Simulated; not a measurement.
Method: DFT PBE, scalar-relativistic, plane waves, PAW. All cells share a 420 eV cutoff and Γ-centred k meshes spaced at most about 0.3 Å⁻¹ (about 0.25 or finer for metals, 2π included). No spin polarisation in the final relaxations.

Each of these unrelaxed guesses is relaxed in cell and atoms within its symmetry. A guess keeps its type if space group and coordination stay and the shape of the cell changes little (axis ratios within about 15 %, angles within 6°); the volume may change.

1. TiSe3 (collinear spin from parallel moments)

```cif
data_structure
_symmetry_space_group_name_H-M 'P-62m'
_symmetry_Int_Tables_number 189
_cell_length_a 4.6379
_cell_length_b 4.6379
_cell_length_c 6.2007
_cell_angle_alpha 90.000
_cell_angle_beta 90.000
_cell_angle_gamma 120.000
_cell_volume 115.51
loop_
_atom_site_label
_atom_site_type_symbol
_atom_site_symmetry_multiplicity
_atom_site_Wyckoff_symbol
_atom_site_fract_x
_atom_site_fract_y
_atom_site_fract_z
_atom_site_occupancy
Ti1 Ti 1 b 0.00000 0.00000 0.50000 1
Se1 Se 3 f 0.53609 0.00000 0.00000 1
```

2. MgCd2Se3

```cif
data_structure
_symmetry_space_group_name_H-M 'Cmmm'
_symmetry_Int_Tables_number 65
_cell_length_a 5.8990
_cell_length_b 9.7890
_cell_length_c 4.7162
_cell_angle_alpha 90.000
_cell_angle_beta 90.000
_cell_angle_gamma 90.000
_cell_volume 272.34
loop_
_atom_site_label
_atom_site_type_symbol
_atom_site_symmetry_multiplicity
_atom_site_Wyckoff_symbol
_atom_site_fract_x
_atom_site_fract_y
_atom_site_fract_z
_atom_site_occupancy
Mg1 Mg 2 b 0.50000 0.00000 0.00000 1
Cd1 Cd 4 f 0.25000 0.25000 0.50000 1
Se1 Se 4 i 0.50000 0.33341 0.00000 1
Se2 Se 2 d 0.00000 0.00000 0.50000 1
```

3. GeW3

```cif
data_structure
_symmetry_space_group_name_H-M 'P6_3/mmc'
_symmetry_Int_Tables_number 194
_cell_length_a 5.8466
_cell_length_b 5.8466
_cell_length_c 4.4824
_cell_angle_alpha 90.000
_cell_angle_beta 90.000
_cell_angle_gamma 120.000
_cell_volume 132.69
loop_
_atom_site_label
_atom_site_type_symbol
_atom_site_symmetry_multiplicity
_atom_site_Wyckoff_symbol
_atom_site_fract_x
_atom_site_fract_y
_atom_site_fract_z
_atom_site_occupancy
Ge1 Ge 2 c 0.33333 0.66667 0.25000 1
W1 W 6 h 0.83300 0.66600 0.25000 1
```

Question: Which guesses survive the relaxation?

Answer: Guess 3 keeps its type.

| guess | kept | start group | end group | V start (Å³/atom) | V end | b/a and c/a, end over start | nearest neighbours start | nearest neighbours end |
| --- | --- | --- | --- | --- | --- | --- | --- | --- |
| 1 | no | P-62m | P-62m | 28.9 | 23.9 | 1.00, 0.46 | Se 4, Ti 12 | Se 2, Ti 6 |
| 2 | no | Cmmm | Cmmm | 22.7 | 28.3 | 0.95, 0.75 | Cd 8, Mg 14, Se 8 | Cd 4, Mg 2, Se 1/4 |
| 3 | yes | P6_3/mmc | P6_3/mmc | 16.6 | 15.8 | 1.00, 1.10 | Ge 12, W 12 | Ge 12, W 12 |

Neighbours count within 15 % of an atom's shortest distance; end groups are read at 0.02 Å (0.05 Å in metals).

Weakly bound directions are ill-defined at this level, which has no dispersion term (TiSe3 P-62m). These runs have no spin–orbit coupling, which can matter for W. Cells relaxed within their symmetry can be saddle points.

In counts of neighbours, a slash parts the counts of unlike sites.

Cost: 3 of the runs behind this (PBE cell relaxation; inputs of 4 to 8 atoms) took 4.8 to 9.8 min of wall time each, on one thread of Intel Xeon at 2.5 GHz (Skylake/Cascade Lake). Launch command: `dft run input.yaml --threads 1 --pin off --max-ram 2560MiB --backend cpu --events-out ev --progress --plain --runs-dir out`. The hosts were shared, so the times are rough. The program was a development build.
